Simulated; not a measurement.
Theory: DFT PBE, scalar-relativistic, plane waves, PAW. All cells share a 420 eV cutoff and Γ-centred k meshes spaced at most about 0.3 Å⁻¹ (about 0.25 or finer for metals, 2π included). No spin polarisation.

Each guess is relaxed in cell and atoms at zero pressure, on a coarse mesh first where it starts far from rest and then on a converged one. The steps can't lower the symmetry of the start, but it can rise. Energies are static (0 K, no zero-point motion).

Two unrelaxed guesses for LuNb2Br3:

A.

```
Lu Nb Br
1.0
     6.32305    0.00000    0.00000
    -3.16153    5.47592    0.00000
     0.00000    0.00000    4.80307
Lu Nb Br
1 2 3
Direct
  0.00000 0.00000 0.00000
  0.66667 0.33333 0.00000
  0.33333 0.66667 0.00000
  0.50000 0.50000 0.50000
  0.50000 0.00000 0.50000
  0.00000 0.50000 0.50000
```

B.

```
Lu Nb Br
1.0
     5.00908    0.00000    0.00000
    -2.50454    4.33799    0.00000
     0.00000    0.00000    8.03382
Lu Nb Br
1 2 3
Direct
  0.00000 0.00000 0.00000
  0.66667 0.33333 0.74281
  0.33333 0.66667 0.25719
  0.66667 0.33333 0.35400
  0.33333 0.66667 0.64600
  0.00000 0.00000 0.50000
```

Question: Which guess leads to the lower structure, and by how much?

Answer: B ends lower, by 255 meV/atom. A: P6/mmm at 27.7 Å³/atom → P6/mmm at 23.2 Å³/atom; B: P-3m1 at 29.1 Å³/atom → P-3m1 at 22.3 Å³/atom. Counting Br atoms around Lu and Nb (those within 1.25 times the shortest such distance or 1.15 times the sum of covalent radii, 1.27 where that leaves under three; a plus sign parts nearer from farther groups; the shortest distance is added where it exceeds 1.18 times the sum of covalent radii), the end of A has Lu 12 from 3.7 Å, Nb 6 and the end of B has Lu 6+2, Nb 4+3. End of A. Conventional cell: a = 6.086 Å, c = 4.332 Å. Lu is surrounded by 6 Nb at 3.51 Å and 12 Br at 3.74 Å; around Nb lie 6 Br at 2.79 Å, 3 Lu at 3.51 Å and 3 Nb at 3.51 Å; Br is surrounded by 4 Nb at 2.79 Å, 4 Br at 3.04 Å and 4 Lu at 3.74 Å. End of B. Conventional cell: a = 4.711 Å, c = 6.967 Å. Lu is surrounded by 6 Br at 2.95 Å and 2 Br at 3.48 Å; around Nb lie 4 Br at 2.76–2.78 Å, 3 Nb at 2.86 Å and 3 Br at 3.32 Å; around Br on a site of symmetry 3m lie 1 Nb at 2.78 Å, 3 Lu at 2.95 Å, 3 Nb at 3.32 Å and 6 Br at 3.56–3.59 Å; 1 more site not described.

Ends held by symmetry can be saddle points. Even the lowest of the cells shown lies +0.18 eV/atom against the elements. Some structure types and database cells were kept out of the candidates from the start, so a known form may be missing.
